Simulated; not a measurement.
Theory: DFT PBE, scalar-relativistic, plane waves, PAW. All cells share a 420 eV cutoff and Γ-centred k meshes spaced at most about 0.3 Å⁻¹ (about 0.25 or finer for metals, 2π included). No spin polarisation.

Each guess is relaxed in cell and atoms at zero pressure, on a coarse mesh first where it starts far from rest and then on a converged one. The steps can't lower the symmetry of the start, but it can rise. Energies are static (0 K, no zero-point motion).

Two unrelaxed guesses for Y2Si2F:

Guess 1.

```xyz
5
Lattice="4.1656 0.0000 0.0000 0.0000 4.1656 0.0000 0.0000 0.0000 5.6505" Properties=species:S:1:pos:R:3 pbc="T T T"
Y     2.0828    2.0828    1.3561
Y     2.0828    2.0828    4.2944
Si    0.0000    2.0828    2.8253
Si    2.0828    0.0000    2.8253
F     0.0000    0.0000    0.0000
```

Guess 2.

```xyz
5
Lattice="-2.0845 2.0845 4.9490 2.0845 -2.0845 4.9490 2.0845 2.0845 -4.9490" Properties=species:S:1:pos:R:3 pbc="T T T"
Y     0.0000    0.0000    3.6722
Y     0.0000    0.0000    6.2259
Si    0.0000    2.0845    2.4745
Si    2.0845    0.0000    2.4745
F     0.0000    0.0000    0.0000
```

Question: Do they relax into the same structure? If not, which is lower?

Answer: No. Guess 1 ends lower, by 42 meV/atom. Guess 1: P4/mmm at 19.6 Å³/atom → P4/mmm at 20.9 Å³/atom; Guess 2: I4/mmm at 17.2 Å³/atom → I4/mmm at 20.4 Å³/atom. Counting Si or Y atoms around F (for each partner element, those within 1.25 times its shortest distance or 1.15 times the sum of covalent radii, where it is the nearest in units of that sum or under 1.3; the shortest distance is added where it exceeds 1.18 times the sum of covalent radii), the end of guess 1 and the end of guess 2 both have F 8 from 3.1 Å. The end of guess 2 holds Si–Si nets (shortest 2.53 Å); in the end of guess 1 the shortest Si–Si distance is 2.58 Å, near bonding range too. End of guess 1. Conventional cell: a = 3.652 Å, c = 7.849 Å. Y is surrounded by 4 Si at 2.81 Å, 4 F at 3.14 Å and 5 Y at 3.58–3.65 Å; around Si lie 4 Si at 2.58 Å and 4 Y at 2.81 Å; F is surrounded by 8 Y at 3.14 Å and 4 F at 3.65 Å. End of guess 2. Conventional cell: a = 3.573 Å, c = 15.947 Å. Y has 4 Si at 2.86 Å, 4 F at 3.07 Å and 5 Y at 3.50–3.57 Å; Si is surrounded by 4 Si at 2.53 Å and 4 Y at 2.86 Å; around F lie 8 Y at 3.07 Å and 4 F at 3.57 Å.

Ends held by symmetry can be saddle points. Neither end is the lowest form computed: that has space group P6/mmm (No. 191) and lies 0.44 eV/atom below the better end. A magnetic state wasn't ruled out in cells without spin, among them P4/mmm, I4/mmm. Some candidate types were left out of the draw beforehand, so a known form may be missing.
